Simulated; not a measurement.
Method: DFT PBE, scalar-relativistic, plane waves, PAW. All cells share a 420 eV cutoff and Γ-centred k meshes spaced at most about 0.3 Å⁻¹ (2π included). No spin polarisation.

Temperature and zero-point effects are left out.

Compare these two cells of Si7Ge, each relaxed at this level.

A.

```cif
data_structure
_symmetry_space_group_name_H-M 'P6_3mc'
_symmetry_Int_Tables_number 186
_cell_length_a 7.7463
_cell_length_b 7.7463
_cell_length_c 6.4009
_cell_angle_alpha 90.000
_cell_angle_beta 90.000
_cell_angle_gamma 120.000
_cell_volume 332.63
loop_
_atom_site_label
_atom_site_type_symbol
_atom_site_symmetry_multiplicity
_atom_site_Wyckoff_symbol
_atom_site_fract_x
_atom_site_fract_y
_atom_site_fract_z
_atom_site_occupancy
Si1 Si 2 b 0.33333 0.66667 0.88085 1
Si2 Si 6 c 0.66790 0.83395 0.00030 1
Si3 Si 6 c 0.83561 0.67123 0.87246 1
Ge1 Ge 2 b 0.66667 0.33333 0.00086 1
```

B.

```cif
data_structure
_symmetry_space_group_name_H-M 'P-4m2'
_symmetry_Int_Tables_number 115
_cell_length_a 3.8906
_cell_length_b 3.8906
_cell_length_c 11.0016
_cell_angle_alpha 90.000
_cell_angle_beta 90.000
_cell_angle_gamma 90.000
_cell_volume 166.53
loop_
_atom_site_label
_atom_site_type_symbol
_atom_site_symmetry_multiplicity
_atom_site_Wyckoff_symbol
_atom_site_fract_x
_atom_site_fract_y
_atom_site_fract_z
_atom_site_occupancy
Si1 Si 2 f 0.50000 0.50000 0.74765 1
Si2 Si 2 g 0.50000 0.00000 0.62379 1
Si3 Si 2 g 0.50000 0.00000 0.12915 1
Si4 Si 1 d 0.00000 0.00000 0.50000 1
Ge1 Ge 1 a 0.00000 0.00000 0.00000 1
```

Problem. Which form is favoured at zero pressure, and by what margin per atom?

Solution. B is lower, by 10 meV/atom. A has Si and Ge ordered on lonsdaleite sites, space group P6_3mc (No. 186), 20.8 Å³/atom and a gap of 0.27 eV on its mesh; B has Si and Ge ordered on diamond sites, space group P-4m2 (No. 115), 20.8 Å³/atom and a gap of 0.56 eV. Counting Si atoms around Ge (those within 1.25 times the shortest such distance or 1.15 times the sum of covalent radii, 1.27 where that leaves under three), A and B both have Ge 4. Both come from invented guesses.

Kohn–Sham gaps at this level usually fall short of measured ones. Cells relaxed within their symmetry can be saddle points.
